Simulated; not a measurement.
# NbFeO4: relaxation

The input file (plane waves):

```yaml
crystal:
  lattice:
    - [4.995068, -0.008225, 0.032805]
    - [-0.009238, 5.52473, -0.058163]
    - [0.025609, -0.048093, 4.658716]
  atoms:
    - { symbol: Fe, position: [0.250547, 0.672096, 0.48543] }
    - { symbol: Fe, position: [0.75775, 0.337567, 0.482983] }
    - { symbol: Nb, position: [0.258388, 0.182009, 0.008593] }
    - { symbol: Nb, position: [0.751952, 0.819036, 0.996911] }
    - { symbol: O, position: [0.91663, 0.103148, 0.764282] }
    - { symbol: O, position: [0.574626, 0.123057, 0.249359] }
    - { symbol: O, position: [0.07932, 0.8833, 0.238591] }
    - { symbol: O, position: [0.42887, 0.885944, 0.758699] }
    - { symbol: O, position: [0.410183, 0.376533, 0.757958] }
    - { symbol: O, position: [0.086129, 0.3733, 0.258161] }
    - { symbol: O, position: [0.57438, 0.610743, 0.264703] }
    - { symbol: O, position: [0.91682, 0.628166, 0.739678] }
kpoints:
  mp_grid: { grid: [4, 3, 4], shift: [0.5, 0.5, 0.5] }
magnetization:
  spin_polarized: true
scf:
  occupations: { method: fermi_dirac }
  lower_state_search: "off"
hamiltonian:
  pseudopotentials: { kind: paw }
  xc: pbe
  hubbard:
    projectors: all-electron-ortho-atomic
    sites: [{ species: Fe, l: d, u_eff: 4.49 }]
basis:
  ecutwfc: 420
  fft_grid_basis: typed
relax:
  max_steps: 60
  cell: { p_target: 0.0 }
  f_tol: 0.03
output:
  forces: true
  stress: true
  eigenvalues: true
  populations: true
  elf: true
  write_potential: true
  volumetric_format: npy
  dos:
    e_range: [-12, 8]
    de: 0.05
    projected: { site_lists: { Fe: [Fe], Nb: [Nb], O: [O] } }
  bader: false
checkpoint:
  read: saved_state
```

The command:

```bash
dft run input.yaml --threads 2 --pin off --max-ram 4096MiB --backend cpu --events-out ev --progress --plain --runs-dir out
```

Origin of the cell: a strained cell with displaced atoms, so it need not be a known compound.

The smearing width isn't typed, so it takes its default of 0.1 eV.

The saved state is a converged single point of the same cell, with its larger moments on Fe1 up, Fe2 down.

Steps («new basis» is an SCF on plane waves selected anew at the same cell):

```
step  ΔF (meV/atom)  max force component (eV/Å)  P (GPa)  volume (Å³)  SCF iterations   step was
   1            0.0                       3.460    14.80       128.54               9   accepted
   2          -74.7                       1.350     1.25       134.73               9   accepted
   3          -88.7                       0.804    -0.22       134.86               9   accepted
   4          -93.5                       0.059     0.18       134.49               8   accepted
   5          -93.6                       0.017    -0.05       134.67               7   accepted
   6          -93.6                       0.004     0.01       134.62               7   accepted
   7          -96.8                       0.003     0.48       134.62               9  new basis
   8          -96.8                       0.005     0.00       134.97               5   accepted
   9          -96.9                       0.004     0.01       134.97               7  new basis
```

Step 1, with forces in eV/Å:

```xyz
12
Lattice="4.995 -0.008 0.033 -0.009 5.525 -0.058 0.026 -0.048 4.659" Properties=species:S:1:pos:R:3:forces:R:3 pbc="T T T" step=1
Fe    1.258    3.688    2.231    0.256    0.144    0.840
Fe    3.794    1.836    2.255   -0.199   -0.239    1.654
Nb    1.289    1.003    0.038   -0.004   -3.460   -1.596
Nb    3.774    4.471    4.621   -0.835    1.931    0.633
O     4.597    0.526    3.585    0.567    0.740    0.856
O     2.876    0.663    1.173   -0.369   -1.168   -1.165
O     0.394    4.868    1.063   -0.787    0.120   -0.888
O     2.153    4.855    3.497    0.293   -0.246    1.088
O     2.065    2.040    3.523    1.199    1.938   -2.304
O     0.433    2.049    1.184   -1.557    2.503    2.378
O     2.870    3.357    1.216    0.505   -0.116    0.172
O     4.593    3.427    3.439    0.932   -2.147   -1.666
```

Step 2, with forces in eV/Å:

```xyz
12
Lattice="5.083 -0.019 -0.002 -0.021 5.741 -0.008 -0.006 -0.008 4.617" Properties=species:S:1:pos:R:3:forces:R:3 pbc="T T T" step=2
Fe    1.272    3.882    2.247    0.107   -0.367    0.429
Fe    3.819    1.871    2.236   -0.096    0.239    0.799
Nb    1.292    1.063    0.018   -0.221   -1.350   -0.178
Nb    3.815    4.665    4.561   -0.483    0.565    0.420
O     4.637    0.625    3.610    0.504    0.014    0.040
O     2.958    0.672    1.058   -0.658   -0.461   -0.391
O     0.393    5.047    1.031   -0.533    0.334   -0.266
O     2.101    5.037    3.599    0.485    0.190    0.202
O     2.056    2.164    3.413    0.532    0.474   -0.666
O     0.430    2.171    1.243   -0.136    0.470    0.317
O     2.957    3.532    1.274    0.361    0.175   -0.505
O     4.633    3.518    3.372    0.137   -0.284   -0.201
```

Step 3, with forces in eV/Å:

```xyz
12
Lattice="5.074 -0.009 0.007 -0.010 5.649 -0.002 0.002 -0.001 4.705" Properties=species:S:1:pos:R:3:forces:R:3 pbc="T T T" step=3
Fe    1.275    3.787    2.362   -0.106   -0.222   -0.035
Fe    3.801    1.841    2.360    0.091    0.282    0.015
Nb    1.270    0.997    0.011   -0.123    0.786    0.010
Nb    3.801    4.637    4.718    0.068   -0.804   -0.046
O     4.723    0.624    3.662   -0.222    0.057   -0.125
O     2.899    0.611    1.060    0.228    0.155    0.216
O     0.349    5.021    1.060    0.358   -0.037    0.167
O     2.192    5.019    3.653   -0.451   -0.100   -0.203
O     2.096    2.160    3.447    0.071   -0.097   -0.014
O     0.435    2.192    1.251   -0.035   -0.305    0.026
O     2.960    3.449    1.249   -0.028    0.187    0.110
O     4.625    3.469    3.459    0.149    0.097   -0.120
```

Step 4, with forces in eV/Å:

```xyz
12
Lattice="5.048 -0.002 -0.003 -0.002 5.681 -0.004 -0.008 -0.004 4.689" Properties=species:S:1:pos:R:3:forces:R:3 pbc="T T T" step=4
Fe    1.259    3.800    2.342    0.001    0.052   -0.005
Fe    3.784    1.871    2.345    0.003   -0.059   -0.001
Nb    1.264    1.032    0.001    0.001   -0.015   -0.019
Nb    3.778    4.637    4.686    0.005    0.033    0.003
O     4.666    0.637    3.640    0.004    0.003   -0.006
O     2.904    0.641    1.046    0.000    0.004    0.013
O     0.378    5.035    1.045   -0.006   -0.014    0.008
O     2.141    5.030    3.639   -0.007   -0.007   -0.009
O     2.089    2.174    3.427    0.023   -0.025    0.038
O     0.428    2.179    1.261   -0.020   -0.031   -0.032
O     2.953    3.496    1.258   -0.022    0.029   -0.031
O     4.614    3.493    3.424    0.018    0.030    0.040
```

Step 5, with forces in eV/Å:

```xyz
12
Lattice="5.042 -0.001 -0.009 0.000 5.684 -0.006 -0.014 -0.005 4.699" Properties=species:S:1:pos:R:3:forces:R:3 pbc="T T T" step=5
Fe    1.255    3.808    2.344   -0.005    0.001   -0.001
Fe    3.778    1.866    2.344    0.003    0.003   -0.001
Nb    1.263    1.036   -0.003   -0.002    0.011   -0.004
Nb    3.769    4.638    4.691    0.005   -0.017    0.008
O     4.655    0.637    3.642    0.002   -0.010   -0.004
O     2.900    0.641    1.045    0.003   -0.009    0.005
O     0.378    5.037    1.045   -0.001    0.014    0.002
O     2.133    5.033    3.643   -0.007    0.014   -0.005
O     2.089    2.173    3.434   -0.003   -0.006    0.002
O     0.423    2.176    1.260    0.003   -0.007   -0.001
O     2.944    3.501    1.253    0.004    0.003   -0.001
O     4.610    3.499    3.428   -0.003    0.003    0.000
```

Step 7, with forces in eV/Å:

```xyz
12
Lattice="5.041 0.000 -0.009 0.000 5.684 -0.007 -0.014 -0.006 4.698" Properties=species:S:1:pos:R:3:forces:R:3 pbc="T T T" step=7
Fe    1.255    3.808    2.343   -0.002    0.001    0.002
Fe    3.778    1.865    2.343    0.002   -0.002   -0.001
Nb    1.263    1.036   -0.005   -0.002    0.003   -0.002
Nb    3.769    4.637    4.691    0.003   -0.001    0.001
O     4.655    0.636    3.641    0.000   -0.003    0.000
O     2.899    0.640    1.045    0.002   -0.003    0.000
O     0.378    5.038    1.045   -0.001    0.001    0.000
O     2.134    5.033    3.641   -0.001    0.003    0.000
O     2.089    2.173    3.433    0.001    0.001   -0.001
O     0.423    2.175    1.259    0.000    0.002    0.002
O     2.943    3.500    1.253   -0.001   -0.001    0.001
O     4.610    3.498    3.427    0.000   -0.001   -0.002
```

Step 9, with forces in eV/Å:

```xyz
12
Lattice="5.042 0.001 -0.011 0.001 5.698 -0.002 -0.015 -0.002 4.698" Properties=species:S:1:pos:R:3:forces:R:3 pbc="T T T" step=9
Fe    1.255    3.819    2.347    0.000    0.004    0.002
Fe    3.777    1.873    2.343    0.000   -0.004   -0.001
Nb    1.263    1.039   -0.002    0.000   -0.001    0.001
Nb    3.769    4.653    4.692    0.000    0.001   -0.001
O     4.654    0.641    3.640   -0.004    0.000    0.001
O     2.899    0.642    1.045    0.004    0.000    0.000
O     0.378    5.050    1.050    0.004    0.000   -0.001
O     2.133    5.049    3.645   -0.003    0.000    0.000
O     2.088    2.180    3.435    0.001    0.002   -0.003
O     0.423    2.180    1.260   -0.001    0.001    0.003
O     2.945    3.512    1.255   -0.001   -0.002    0.003
O     4.609    3.511    3.430    0.001   -0.001   -0.003
```

- Free energy lowered by: 96.9 meV/atom
- Volume change: 5.00 %
- Final pressure: 0.01 GPa
- Relaxation steps listed: 9
- Site moments at the end (small spheres, which read low): Fe1 +3.9, Fe2 -3.9 μB
- Total moment: 0.00 μB

Caveats: the magnetic state was chosen at the start cell and may not be the lowest after relaxing.

It ran for 420 s of wall time on 2 CPU thread(s) of a shared host, from a saved density.
